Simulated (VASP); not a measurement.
The system is RbCl.

```
CELL_PARAMETERS angstrom
3.92670 0.00000 0.00000
0.00000 3.92670 0.00000
0.00000 0.00000 3.92670
ATOMIC_POSITIONS crystal
Rb 0.00000 0.00000 0.00000
Cl 0.50000 0.50000 0.50000
```

The cell was built by a generator and needn't be a form met in nature.

```yaml
Program: VASP 6.6.1
Task: relaxation of cell and atoms
Functional: PBE
Potentials_or_basis: VASP PAW PBE potentials, release 64 (Rb_sv, Cl)
Cutoff: 600 eV
k_mesh: 6 × 6 × 6
Occupations: fermi-dirac, width 0.02 eV
Spin: no spin polarisation
```

At the start: pressure 1.1 GPa; volume 30.27 Å³/atom.

Where does the relaxation end?

Over 4 steps the energy falls by 6.0 meV/atom and the volume is 32.13 Å³/atom (+6.1 %); space group Pm-3m (No. 221, to 0.05 Å).

Step by step:
```tsv
step	energy change (eV)	largest force (eV/Å)	pressure (GPa)	volume (Å³)
1	0.0000	0.0000	1.12	60.55
2	-0.0094	0.0000	0.50	62.42
3	-0.0121	0.0000	-0.03	64.38
4	-0.0121	0.0000	-0.02	64.27
```

Final structure:
```xyz
2
Lattice="4.0056 0.0000 0.0000 0.0000 4.0056 0.0000 0.0000 0.0000 4.0056" Properties=species:S:1:pos:R:3 pbc="T T T"
Rb    0.0000    0.0000    0.0000
Cl    2.0028    2.0028    2.0028
```

Time and hardware: the PBE cell relaxation behind this (2 atoms in its input) took 37 s of wall time on one MPI rank of Intel Xeon Platinum 8488C (Sapphire Rapids). Command: `mpirun -np 1 vasp_std > vasp.out`. The host was shared, so the time is rough.
